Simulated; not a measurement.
**What DFT gives for ThSO**

```
Th O S
1.0
     3.90848    0.00000    0.00000
     0.00000    3.90848    0.00000
     0.00000    0.00000    6.80450
Th O S
2 2 2
Direct
  0.00000 0.50000 0.18000
  0.50000 0.00000 0.82000
  0.00000 0.00000 0.00000
  0.50000 0.50000 0.00000
  0.00000 0.50000 0.63000
  0.50000 0.00000 0.37000
```

Method: PBE, spin-orbit coupling; PAW, plane waves to 420 eV, 7×7×4 Γ-centred mesh, fermi-dirac occupations (width 0.0315 eV), atoms fixed.

The state carries no moments; the state need not be the lowest.

**Electronic structure.** The gap is 0.97 eV, direct at the points sampled.
**Forces.** The largest is on Th1 (and as large on other atoms): 4.01 eV/Å, components (0.00, 0.00, 4.01). It makes 122° with the line to a nearest neighbour, O3 at 2.31 Å.
**Band edges.** Within 0.7 eV of the edges, the states project mainly on S p (78 %) below the gap and on Th f (48 %) and Th d (41 %) above it.
**Charges.** Bader charges in e: Th +2.51, S -1.17, O -1.34. In the mean Th gives up most and O takes most.

Origin: a known structure type with other elements, at an estimated volume, so it need not be a known compound. Caveats: atoms or cell far from equilibrium.

Time and hardware: the run behind this (6 atoms in its input) took 43 s of wall time on 2 threads (processor not recorded). The program was a development build.
